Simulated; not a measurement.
An ordered 6-atom cell of AlIn₂N₃ on the zincblende lattice (I-4m2), relaxed with r2SCAN. It is tetragonal, I-4m2 (No. 119); a = 3.369 Å, c = 14.455 Å in the conventional setting, 13.67 Å³ an atom. Around Al lie 4 N at 1.94 Å; around N lie 2 Al at 1.94 Å and 2 In at 2.15 Å; around In lie 4 N at 2.14–2.15 Å; around N lie 4 In at 2.14 Å.

```cif
data_structure
_symmetry_space_group_name_H-M 'I-4m2'
_symmetry_Int_Tables_number 119
_cell_length_a 3.3692
_cell_length_b 3.3692
_cell_length_c 14.4551
_cell_angle_alpha 90.000
_cell_angle_beta 90.000
_cell_angle_gamma 90.000
_cell_volume 164.09
loop_
_atom_site_label
_atom_site_type_symbol
_atom_site_symmetry_multiplicity
_atom_site_Wyckoff_symbol
_atom_site_fract_x
_atom_site_fract_y
_atom_site_fract_z
_atom_site_occupancy
Al1 Al 2 a 0.00000 0.00000 0.00000 1
N1 N 4 f 0.50000 0.00000 0.43413 1
In1 In 4 e 0.00000 0.00000 0.34147 1
N2 N 2 c 0.00000 0.50000 0.25000 1
```

4 runs of the program on this cell differ in the functional (and in the settings that go with it). Levels are in eV from each run's valence top; v1 is the last filled band, c1 the first empty one.

Run A, mean stress -1.2 GPa (compression positive):
```tsv
point	v2	v1	c1	c2
Γ	0.00	0.00	1.52	4.91
X	-2.42	-2.32	3.89	5.63
P	-2.64	-2.35	4.42	4.48
N	-0.70	-0.54	4.85	5.78
M	-0.41	-0.41	3.02	4.02
S	-0.74	-0.51	4.82	5.50
```

Run B, mean stress -1.3 GPa (compression positive):
```tsv
point	v2	v1	c1	c2
Γ	0.00	0.00	2.17	5.62
X	-2.45	-2.35	4.59	6.36
P	-2.68	-2.38	5.13	5.19
N	-0.72	-0.56	5.57	6.51
M	-0.43	-0.43	3.71	4.73
S	-0.76	-0.53	5.54	6.22
```

Run C, mean stress 0.0 GPa (compression positive):
```tsv
point	v2	v1	c1	c2
Γ	0.00	0.00	0.85	4.27
X	-2.29	-2.19	3.29	4.95
P	-2.52	-2.21	3.81	3.86
N	-0.66	-0.50	4.08	4.95
M	-0.38	-0.38	2.32	3.31
S	-0.69	-0.47	4.05	4.71
```

Run D, mean stress +4.1 GPa (compression positive):
```tsv
point	v2	v1	c1	c2
Γ	0.00	0.00	0.51	3.83
X	-2.24	-2.14	2.88	4.53
P	-2.47	-2.17	3.37	3.46
N	-0.66	-0.49	3.62	4.47
M	-0.38	-0.38	2.00	2.88
S	-0.68	-0.46	3.59	4.22
```

Problem. Match the runs to PBE, r2SCAN, HSE06, PBE0.

Solution. A is HSE06, B is PBE0, C is r2SCAN, D is PBE. In order of the gap: PBE 0.51, r2SCAN 0.85, HSE06 1.52, PBE0 2.17 eV. The stress vanishes for r2SCAN, which relaxed the cell.

Spin-unpolarised throughout. Whether this structure exists isn't addressed.

No spin-orbit coupling is included; it can move band edges with weight on the heavy atoms by tenths of an eV.

The stress of a hybrid is loosely converged in these runs.

Wall times with 6 atoms in the input: PBE band structure, 12 s; r2SCAN single point, 24 s; PBE relaxation, 52 s; r2SCAN relaxation, 92 s; HSE06 single point, 4.1 min; PBE0 single point, 4.1 min. They ran on 4 threads of Arm Neoverse V1. Launch command: `dft run input.yaml --threads 4 --pin off --max-ram 6451MiB --backend cpu --events-out ev --progress --plain --runs-dir out`. This isn't a like-for-like benchmark. The hosts were shared, and the program was a development build.
